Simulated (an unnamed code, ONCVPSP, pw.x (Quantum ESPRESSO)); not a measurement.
## From atom to crystal: ONCV potential for antimony

Sb (Z = 51), optimised norm-conserving Vanderbilt (ONCV), made with ONCVPSP 4.0.1.1 (patched build) (PBEsol, scalar-relativistic). Core [Ar] 3d10, reference 4s2 4p6 4d10 5s2 5p3. Waves: 4s+5s: rc 1.15 bohr, ncon 5, nbas 9, qcut 10.9 1/bohr, 3 projectors, debl 1.5 Ha; 4p+5p: rc 1.60 bohr, ncon 4, nbas 7, qcut 8.8 1/bohr, 2 projectors; 4d: rc 1.00 bohr, ncon 4, nbas 8, qcut 10.9 1/bohr, local. Local part: the d channel. Core correction: none.

Atomic tests: cutoffs needed: 50 Ha and 58 Ha (the cutoffs (Ha) at which the residual kinetic energy of the hardest occupied pseudo-wave falls to 1 and 0.1 mHa per electron); ghost test: no bound ghost flagged; GHOST(+) flags only above 600 eV; largest excitation error: -137 meV (all-electron minus pseudo) for 4s2 4p5 4d10 5s2 5p3, out of 4 test configurations.

Crystal test: bcc Sb in pw.x 7.5, no spin, 12³ k-points, Fermi–Dirac smearing 0.01 Ry, cutoffs 135/540 Ry. The reference is all-electron LAPW (unnamed code) with the same functional, mesh and smearing; V0 and B0 come from Birch–Murnaghan fits to the pressures at five volumes. Errors are pseudo minus all-electron; Δ is the rms difference of the E(V) curves that follow from these fits, minima aligned, over ±6 % about the mean V0. Mesh and smearing are coarse, so the numbers serve the comparison and aren't converged zero-temperature values; the lattice is a test structure that the element need not adopt.

```csv
V (Å³/atom),P all-electron (GPa),P pseudo (GPa)
24.649,4.16,4.33
25.297,1.99,2.15
25.946,0.11,0.25
26.595,-1.53,-1.40
27.243,-2.95,-2.83
```

All-electron: a0 = 3.732 Å (V0 = 25.99 Å³/atom), B0 = 69.6 GPa.

Pseudopotential: mean pressure error (GPa): +0.14; a0 (Å): 3.734; a0 error (%): +0.07; B0 error (%): -0.2; Δ (meV/atom): 0.8.

Problem. At the middle volume, how do free energy and pressure move when the wave cutoff is lowered (ecutrho kept at four times it)?

Solution.

```
cutoff (Ry)  shift of F (meV/atom)  shift of P (GPa)
         61               +17707.3           -396.01
         81                +2559.8            -90.83
        108                  +82.2             -5.80
```

Input at the middle volume:

```
&control
  calculation='scf', prefix='x', pseudo_dir='./', outdir='./tmp', tstress=.true., disk_io='none'
/
&system
  ibrav=0, nat=1, ntyp=1, ecutwfc=135, ecutrho=540, nbnd=20,
  occupations='smearing', smearing='fd', degauss=0.01
/
&electrons
  conv_thr=1e-09, mixing_beta=0.4, electron_maxstep=70
/
ATOMIC_SPECIES
Sb 1.0 Sb.UPF
CELL_PARAMETERS angstrom
  -1.86496266 1.86496266 1.86496266
  1.86496266 -1.86496266 1.86496266
  1.86496266 1.86496266 -1.86496266
ATOMIC_POSITIONS crystal
Sb 0.0000 0.0000 0.0000
K_POINTS automatic
12 12 12 0 0 0
```

```bash
pw.x < Sb.scf.in > Sb.scf.out
```

Lines of the output:

```
Message from routine setup:
     using ibrav=0 with symmetry is DISCOURAGED, use correct ibrav instead
     lattice parameter (alat)  =       6.1042  a.u.
     unit-cell volume          =     175.0923 (a.u.)^3
     number of electrons       =        23.00
     number of Kohn-Sham states=           20
     kinetic-energy cutoff     =     135.0000  Ry
     charge density cutoff     =     540.0000  Ry
     scf convergence threshold =      1.0E-09
     Exchange-correlation= PBESOL
     number of k points=    72  Fermi-Dirac smearing, width (Ry)=  0.0100
     iteration #  1     ecut=   135.00 Ry     beta= 0.40
     total energy              =    -480.54393789 Ry
     estimated scf accuracy    <       0.00232613 Ry
     iteration #  2     ecut=   135.00 Ry     beta= 0.40
     total energy              =    -480.54395121 Ry
     estimated scf accuracy    <       0.00050756 Ry
     iteration #  3     ecut=   135.00 Ry     beta= 0.40
     total energy              =    -480.54397803 Ry
     estimated scf accuracy    <       0.00004403 Ry
     iteration #  4     ecut=   135.00 Ry     beta= 0.40
     total energy              =    -480.54398088 Ry
     estimated scf accuracy    <       0.00000071 Ry
     iteration #  5     ecut=   135.00 Ry     beta= 0.40
     total energy              =    -480.54398078 Ry
     estimated scf accuracy    <       0.00000106 Ry
     iteration #  6     ecut=   135.00 Ry     beta= 0.40
     total energy              =    -480.54398098 Ry
     estimated scf accuracy    <          1.7E-09 Ry
     iteration #  7     ecut=   135.00 Ry     beta= 0.40
     total energy              =    -480.54398098 Ry
     estimated scf accuracy    <          2.8E-09 Ry
     iteration #  8     ecut=   135.00 Ry     beta= 0.40
     total energy              =    -480.54398098 Ry
     estimated scf accuracy    <          1.7E-09 Ry
     iteration #  9     ecut=   135.00 Ry     beta= 0.40
     the Fermi energy is    14.4155 ev
!    total energy              =    -480.54398098 Ry
     estimated scf accuracy    <          3.3E-10 Ry
     smearing contrib. (-TS)   =      -0.00235890 Ry
     The total energy is F=E-TS. E is the sum of the following terms:
     one-electron contribution =    -325.48539383 Ry
     hartree contribution      =     156.11354869 Ry
     xc contribution           =     -38.04155085 Ry
     ewald contribution        =    -273.12822609 Ry
     convergence has been achieved in   9 iterations
          total   stress  (Ry/bohr**3)                   (kbar)     P=        2.51
     Message from routine punch:
     Nothing written, as per user request (disk_io='none')
```

The run at the middle volume (72 k-points, 9 iterations) took about 3.5 min on one core of a shared host (Neoverse-N1, 64 threads, 124 GiB, load 56).
